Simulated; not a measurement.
# Energy, volume and coordination in Ge5S

The calculation used DFT PBE, scalar-relativistic, plane waves, PAW. All cells share a 420 eV cutoff and Γ-centred k meshes spaced at most about 0.3 Å⁻¹ (about 0.25 or finer for metals, 2π included). No spin polarisation.

These are static total energies at zero pressure. Rows are sorted by volume; energies count from the lowest form computed. Coordination counts Ge atoms around S (those within 1.25 times the shortest such distance or 1.15 times the sum of covalent radii, 1.27 where that leaves under three; a plus sign parts nearer from farther groups; the shortest distance is added where it exceeds 1.18 times the sum of covalent radii).

```
row    form    source  atoms       coordination  V (Å³/atom)  gap on mesh (eV)  ΔE (meV/atom)
  1   F-43m  invented      6    S 16 from 3.2 Å         19.9                 0              ?
  2  P6/mmm  invented      6  S 6+12 from 3.0 Å         20.6                 0            199
  3   P-6m2  invented      6     S 6 from 2.8 Å         20.7                 0              0
  4  I4/mmm  invented      6     S 8 from 2.8 Å         21.6                 0             44
  5  P4/mmm  invented      6    S 16 from 4.3 Å         25.9                 0            431
```

The cell of row 1:

```cif
data_structure
_symmetry_space_group_name_H-M 'F-43m'
_symmetry_Int_Tables_number 216
_cell_length_a 7.8217
_cell_length_b 7.8217
_cell_length_c 7.8217
_cell_angle_alpha 90.000
_cell_angle_beta 90.000
_cell_angle_gamma 90.000
_cell_volume 478.53
loop_
_atom_site_label
_atom_site_type_symbol
_atom_site_symmetry_multiplicity
_atom_site_Wyckoff_symbol
_atom_site_fract_x
_atom_site_fract_y
_atom_site_fract_z
_atom_site_occupancy
Ge1 Ge 16 e 0.62510 0.12510 0.12510 1
Ge2 Ge 4 c 0.25000 0.25000 0.25000 1
S1 S 4 a 0.00000 0.00000 0.00000 1
```

Question: How far above the lowest form does the open row lie?

Answer: 220 meV/atom, which puts it above row 2 and below row 5. Counting Ge atoms around S, row 1 has S 16 from 3.2 Å and the lowest form (row 3) has S 6 from 2.8 Å.

An observed structure of this formula, if there is one, may be missing.

The k mesh leaves some 4 meV/atom of noise in the energy of each metallic cell. Cells relaxed within their symmetry can be saddle points. Some types were kept out of the candidates beforehand, so the set may lack a known form.

Energy follows the shortest Ge–S contact rather than density. The two forms with contacts from 2.8 Å lie lowest, and the energy then rises through 3.0 and 3.2 Å to 431 meV/atom at 4.3 Å, where sulfur has essentially no bond to germanium. The densest cell, F-43m, still lies 220 meV/atom up. Its sulfur sits in a roomy sixteen-neighbour cage of the kind that suits a large electropositive atom, not a small electronegative one that prefers a few short, directional bonds.

Even the best contacts are well beyond a normal Ge–S single bond, so none of these packings satisfies sulfur's usual valence. The absence of a gap in every form fits this picture: germanium and its known sulfides are semiconductors built on localised covalent bonds, which these intermetallic-like arrangements probably disrupt. The P-6m2 form is therefore best read as the least unfavourable of the five, not as a likely compound; its energy against separation into germanium and GeS remains untested.
